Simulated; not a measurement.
Theory: DFT PBE, scalar-relativistic, plane waves, PAW. The screen uses 420 eV, coarse Γ-centred meshes (up to 0.6 Å⁻¹ on the start cell), Gaussian smearing of 0.2 eV, tolerances of 0.08 eV/Å and 0.8 GPa and 16 steps at most, with the symmetry of each start kept. No spin polarisation. Energies are free energies per atom, good to about 0.1 eV/atom between metallic cells, end volumes are rough, and groups of ends are read at 0.1 Å.

Two unrelaxed guesses for Sn5As3:

A.

```yaml
crystal:
  lattice:
    - [7.81620, 0.00000, 0.00000]
    - [-3.90810, 6.76902, 0.00000]
    - [0.00000, 0.00000, 4.79512]
  atoms:
    - { symbol: Sn, position: [0.66667, 0.33333, 0.50000] }
    - { symbol: Sn, position: [0.33333, 0.66667, 0.50000] }
    - { symbol: Sn, position: [0.00000, 0.31773, 0.50000] }
    - { symbol: Sn, position: [0.31773, 0.00000, 0.50000] }
    - { symbol: Sn, position: [0.68227, 0.68227, 0.50000] }
    - { symbol: As, position: [0.00000, 0.66407, 0.00000] }
    - { symbol: As, position: [0.33593, 0.33593, 0.00000] }
    - { symbol: As, position: [0.66407, 0.00000, 0.00000] }
```

B.

```yaml
crystal:
  lattice:
    - [6.16687, 0.00000, 0.00000]
    - [-3.08343, 5.34066, 0.00000]
    - [0.00000, 0.00000, 7.05021]
  atoms:
    - { symbol: Sn, position: [0.86515, 0.13485, 0.50000] }
    - { symbol: Sn, position: [0.86515, 0.73030, 0.50000] }
    - { symbol: Sn, position: [0.26970, 0.13485, 0.50000] }
    - { symbol: Sn, position: [0.66667, 0.33333, 0.85050] }
    - { symbol: Sn, position: [0.66667, 0.33333, 0.14950] }
    - { symbol: As, position: [0.49939, 0.50061, 0.50000] }
    - { symbol: As, position: [0.49939, 0.99878, 0.50000] }
    - { symbol: As, position: [0.00122, 0.50061, 0.50000] }
```

Question: Compare their energies before and after the relaxation.

Answer: As given, A is lower by 3.88 eV/atom. Relaxed, A is lower by 0.22 eV/atom, so the order holds. A goes from P-62m at 31.7 Å³/atom to P-62m at 26.0 Å³/atom and gains 0.60 eV/atom. B goes from P-6m2 at 29.0 Å³/atom to P-6m2 at 42.7 Å³/atom and gains 4.26 eV/atom. The closest pair in A goes from Sn–Sn at 2.67 Å to Sn–As at 3.03 Å. The closest pair in B goes from Sn–As at 1.97 Å to As–As at 2.56 Å. At the end: counting As atoms around Sn (those within 1.25 times the shortest such distance or 1.15 times the sum of covalent radii; the shortest distance is added where it is long for a bond; a slash parts the counts of unlike sites), A has Sn 4/6 from 3.3 Å and B has Sn 2/3 from 3.5 Å. B holds As–As units of three or more atoms (shortest 2.56 Å); in A the shortest As–As distance is 3.92 Å.

Timing: of two of the runs behind this (PBE cell relaxation; inputs of 8 atoms), the shorter took 74 s of wall time and the longer 1.7 min, on one thread of Intel Xeon 6975P-C (Granite Rapids). Launch command: `dft run input.yaml --threads 1 --pin off --max-ram 2560MiB --backend cpu --events-out ev --progress --plain --runs-dir out`. The hosts were shared with other jobs. The program was a development build.
